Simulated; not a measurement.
The calculation used an electronic-structure code, DFT PBE, scalar-relativistic, plane waves, PAW. The screen uses 420 eV, coarse Γ-centred meshes (up to 0.6 Å⁻¹ on the start cell), Gaussian smearing of 0.2 eV, tolerances of 0.08 eV/Å and 0.8 GPa and 16 steps at most, with the symmetry of each start kept. No spin polarisation. Energies are free energies per atom, good to about 0.1 eV/atom between metallic cells, end volumes are rough, and groups of ends are read at 0.1 Å.

Two trial cells of La4LuF3, not yet relaxed:

A.

```
CELL_PARAMETERS angstrom
3.74439 -5.31456 0.00000
3.74439 5.31456 0.00000
0.00000 0.00000 3.77231
ATOMIC_POSITIONS crystal
La 0.25260 0.74740 0.00000
La 0.25271 0.25271 0.50000
La 0.74729 0.74729 0.50000
La 0.74740 0.25260 0.00000
Lu 0.00000 0.00000 0.00000
F 0.50000 0.50000 0.00000
F 0.50000 0.00000 0.50000
F 0.00000 0.50000 0.50000
```

B.

```
CELL_PARAMETERS angstrom
3.70000 0.00000 0.00000
-1.85000 3.20429 0.00000
0.00000 0.00000 14.60000
ATOMIC_POSITIONS crystal
La 0.33333 0.66667 0.60000
La 0.66667 0.33333 0.40000
La 0.33333 0.66667 0.20000
La 0.66667 0.33333 0.80000
Lu 0.00000 0.00000 0.00000
F 0.00000 0.00000 0.70000
F 0.00000 0.00000 0.50000
F 0.00000 0.00000 0.30000
```

Question: Compare their energies before and after the relaxation.

Answer: As given, B is lower by 0.55 eV/atom. Relaxed, B is lower by 0.26 eV/atom, so the order holds. A goes from Cmmm at 18.8 Å³/atom to Cmmm at 24.0 Å³/atom and gains 0.37 eV/atom. B goes from P-3m1 at 21.6 Å³/atom to P-3m1 at 23.9 Å³/atom and gains 0.08 eV/atom. The closest pair in A goes from La–F at 2.63 Å to La–F at 2.56 Å. The closest pair in B goes from La–F at 2.59 Å to La–F at 2.61 Å. At the end: counting F atoms around La and Lu (those within 1.25 times the shortest such distance or 1.15 times the sum of covalent radii; a plus sign parts nearer from farther groups; the shortest distance is added where it is long for a bond; a slash parts the counts of unlike sites), A has La 2+2/5, Lu 10 from 4.2 Å and B has La 3/6, Lu 2 from 4.5 Å.

Of two of the runs behind this (PBE cell relaxation; inputs of 8 atoms), the shorter took 3.1 min of wall time and the longer 5.8 min, on one thread of Intel Xeon at 2.5 GHz (Skylake/Cascade Lake). Launch command: `dft run input.yaml --threads 1 --pin off --max-ram 2560MiB --backend cpu --events-out ev --progress --plain --runs-dir out`. The hosts were shared with other jobs. The program was a development build.
